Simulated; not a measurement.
## YbWSe$_{2}$: reading a single point

```
W Yb Se
1.0
     1.85243   -3.18428    0.01170
    -1.82307    1.05351    6.81604
    -1.86796   -3.19325   -0.00707
W Yb Se
1 1 2
Cartesian
  -1.7702 -1.1158 3.4021
  1.7907 -3.1249 0.1245
  -1.8151 -3.0769 5.3303
  0.0699 -2.0918 1.3788
```

Method: PBE, with U_eff = 2.14 eV on W d, U_eff = 3.79 eV on Yb f (all-electron-ortho-atomic projectors), spin-orbit coupling; PAW, plane waves to 420 eV, 6×3×6 (shifted by 0.5, 0, 0 steps) mesh, fermi-dirac occupations (width 0.1 eV), atoms fixed.

Magnetic state (reached from a saved solution, and it need not be the lowest): W1 along (0.98, 0.16, 0.14).

Question: Give the spin moments.

Answer: W1 2.28 μB of spin moment in Bader basins; net size 2.35 μB a cell.

Question: Which atom feels the largest force, and which way?

Answer: The largest is on Se4: 6.10 eV/Å, components (-1.80, 0.37, 5.82). It makes 138° with the line to a nearest neighbour, Yb2 at 2.37 Å, pointing away from it.

Question: Metal or insulator?

Answer: It is a metal, with about 1.1 states/eV a cell as the mean within 0.25 eV of the Fermi level, mostly W d (61 %) and Se p (14 %).

Question: Is the cell too large or too small?

Answer: The pressure is 14.5 GPa (compression positive), so with the atoms held at these fractions the cell would first expand; the forces are large, so a full relaxation may end otherwise. The principal stresses 4.4, 15.8, 23.3 GPa differ, so its shape would change too.

Question: Which element gives electrons and which takes them?

Answer: Bader charges in e: Yb +1.25, W +0.87, Se -1.08 to -1.04. In the mean Yb gives up most and Se takes most.

Origin: a cell with some sites substituted, so it need not be a known compound. Caveats: the k mesh is coarse if the cell is a metal; atoms or cell far from equilibrium; the SCF threshold is loose for a stress.

The run behind this (4 atoms in its input) took 4.1 min on 2 threads (processor not recorded). The program was a development build.
